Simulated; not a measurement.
# LaBi (zincblende) from LDA to hybrids

All numbers come from a PAW code. The cell comes from a prototype generator: it can be a known phase or a hypothetical one. No magnetic order is allowed.

Structure: LaBi (zincblende), at its r2SCAN minimum. The symmetry is F-43m (No. 216, cubic); a = 7.388 Å in the conventional setting, 50.41 Å³ an atom. La is surrounded by 4 Bi at 3.20 Å; Bi is surrounded by 4 La at 3.20 Å.

```xyz
2
Lattice="0.0000 3.6940 3.6940 3.6940 0.0000 3.6940 3.6940 3.6940 0.0000" Properties=species:S:1:pos:R:3 pbc="T T T"
La    0.0000    0.0000    0.0000
Bi    1.8470    1.8470    1.8470
```

Gaps on the r2SCAN cell, each the least over its mesh and the special points:

| level | k mesh | gap (eV) | kind | edges | least direct gap (eV) | rough cost |
| --- | --- | --- | --- | --- | --- | --- |
| LDA | 6×6×6 | 1.13 | indirect | W → Γ | 1.18 | 4 core-seconds |
| PBE | 6×6×6 | 1.23 | direct | W | 1.23 | 8 core-seconds |
| PBE+SOC | 6×6×6 | 0.84 | indirect | X → W | 0.91 | 23 core-seconds |
| r2SCAN | 6×6×6 | 1.48 | direct | W | 1.48 | 11 core-seconds |
| HSE06 | 4×4×4 | 1.74 | direct | W | 1.74 | 2.3 core-minutes |
| HSE06+SOC | 4×4×4 | 1.29 | indirect | X → W | 1.35 | 14 core-minutes |
| DDH-PBE0 | 4×4×4 | 1.73 | direct | W | 1.73 | 2.9 core-minutes |
| PBE0 | 4×4×4 | 2.38 | direct | W | 2.38 | 2.3 core-minutes |
| r2SCAN0 | 4×4×4 | 2.55 | direct | W | 2.55 | 2.9 core-minutes |

PBE, PBE+SOC: smearing of 0.02 eV; the others have fixed occupations.
Wave cutoffs: 420 eV, 500 eV (r2SCAN, r2SCAN0). Set aside, since their points miss a band edge that the other levels read or their mesh is too coarse: LC-ωPBE.
Costs come from shared machines and give only the order; PBE's includes the band path. The runs had 2 threads of Arm Neoverse V1, with other jobs on the host.

With HSE06 the gap is 1.74 eV and direct, at W. Spin-orbit coupling changes the PBE gap by -0.39 eV, to 0.84 eV, and turns it indirect; at Γ the threefold valence level splits into a fourfold and a twofold level 1.27 eV apart, the fourfold one on top. Spin-orbit coupling changes the HSE06 gap by -0.44 eV, to 1.29 eV, and turns it indirect; at Γ the threefold valence level splits into a fourfold and a twofold level 1.41 eV apart, the fourfold one on top.

r2SCAN covers 48 % of the step from PBE to HSE06, while HSE06 needs about 12 times r2SCAN's cost (on a coarser mesh). Spin-orbit coupling moves the least or the direct gap by up to 0.44 eV, so it has to be included where a tenth of an eV counts. The levels disagree on the kind of gap: direct with PBE, r2SCAN, HSE06, DDH-PBE0, PBE0, r2SCAN0; indirect with LDA, PBE+SOC, HSE06+SOC.

r2SCAN (ground state on 6×6×6): The clamped-ion dielectric constant comes out as 8.03 in all directions. Born charges, averaged over directions: La +2.94, Bi -2.94 e. PBE (ground state on 6×6×6): ε∞: 8.93 in all directions. Born charges, averaged over directions: La +2.93, Bi -2.93 e.

On the PBEsol cell (a = 7.298 Å), with PBEsol: The optical mode at Γ lies at 117 cm⁻¹ without the longitudinal term. With the long-range field the highest mode reaches 139 cm⁻¹. The electronic dielectric tensor ε∞ is 9.16 in all directions. With the ions relaxed, ε⁰ is 12.9 in all directions. Born charges, averaged over directions: La +2.92, Bi -2.92 e.

Only the levels marked +SOC include spin-orbit coupling.

The meshes of the hybrids are coarse, so their gaps aren't converged to the digits shown.
